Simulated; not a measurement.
# RbIO3: reading a single point

```
Rb I O
1.0
     3.29182    1.90053    2.68691
    -3.29182    1.90053    2.68691
     0.00000   -3.80106    2.68691
Rb I O
1 1 3
Direct
  0.31190 0.31190 0.31190
  0.80330 0.80330 0.80330
  0.81170 0.39860 0.81170
  0.81170 0.81170 0.39860
  0.39860 0.81170 0.81170
```

The numbers come from plane-wave PAW DFT: r2SCAN, no spin polarisation, 500 eV, 6×6×6 Γ-centred k points, fermi-dirac occupations (width 0.1048 eV). Nothing was relaxed.

**Question.** Is there a gap, and of what kind?

**Answer.** The gap is 2.61 eV, direct at the points sampled. A semilocal functional usually gives too small a gap.

**Question.** How is the charge shared?

**Answer.** Bader charges in e: Rb +0.89, I +2.49, O -1.13. In the mean I gives up most and O takes most.

**Question.** Which orbitals make up the band edges?

**Answer.** Within 0.7 eV of the edges, the states project mainly on O p (96 %) below the gap and on I p (54 %) and O p (35 %) above it.

**Question.** What does the stress say?

**Answer.** The pressure is -7.2 GPa (compression positive), so with the atoms held at these fractions the cell would first shrink; the forces are large, so a full relaxation may end otherwise. The principal stresses -10.2, -5.7, -5.7 GPa differ, so its shape would change too.

Origin: a known structure type with other elements, at an estimated volume, so it need not be a known compound. Caveats: no spin-orbit coupling, which can shift this gap by tenths of an eV; atoms or cell far from equilibrium.

Run time: the run behind this (5 atoms in its input) took 2.9 min of wall time on one thread (processor not recorded). The program was a development build.
